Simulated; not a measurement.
Suppose Cd4SeS3 takes space group P-4m2 (No. 115), with Cd on 2g and 2g; Se on 1a; S on 2f and 1d. The guess for Cd4SeS3 was proposed by analogy with related compounds.

All numbers below come from DFT PBE, scalar-relativistic, plane waves, PAW. Cutoff 420 eV, Γ-centred mesh, Gaussian smearing, no spin polarisation.

Energies over the elements count from the elements' standard structures at the same level, with no fitted energy shifts.

Q: Which cell and coordinates does it relax to?

A:

Space group P-4m2 (No. 115). a = 4.240 Å, b = 4.240 Å, c = 11.977 Å, α = 90.00°, β = 90.00°, γ = 90.00°
| atom | site | symmetry | x | y | z |
| --- | --- | --- | --- | --- | --- |
| Cd | 2g | 2mm. | 0.5000 | 0.0000 | 0.8656 |
| Cd | 2g | 2mm. | 0.5000 | 0.0000 | 0.3783 |
| Se | 1a | -4m2 | 0.0000 | 0.0000 | 0.0000 |
| S | 2f | 2mm. | 0.5000 | 0.5000 | 0.7435 |
| S | 1d | -4m2 | 0.0000 | 0.0000 | 0.5000 |

Around Cd on its first site lie 2 S at 2.58 Å and 2 Se at 2.66 Å; Cd on its second site has 4 S at 2.57 Å; Se is surrounded by 4 Cd at 2.66 Å; S on a site of symmetry 2mm is surrounded by 4 Cd at 2.57–2.58 Å; 1 more site not described. Another local minimum with the same sites may exist.

Q: And its energy and gap?

A: The formation energy is −0.648 eV/atom and the gap on the 6×6×4 mesh of the 8-atom cell is 0.84 eV. A negative formation energy is needed for stability but isn't enough: competing phases decide.

The last run used Gaussian smearing of 0.02 eV. Kohn–Sham gaps at this level usually fall short of measured ones. The reference forms of S and Se are held partly by dispersion forces, which this level lacks. A later test with randomly moved atoms came back to the same energy, though modes that don't fit the test's cell weren't probed.

Timing: of two of the runs behind this (PBE cell relaxation; inputs of 8 atoms), the shorter took 9.3 s of wall time and the longer 79 s, on one thread of Intel Xeon 6975P-C (Granite Rapids). Launch command: `dft run input.yaml --threads 1 --pin off --max-ram 2560MiB --backend cpu --events-out ev --progress --plain --runs-dir out`. The hosts were shared, and the program was a development build.
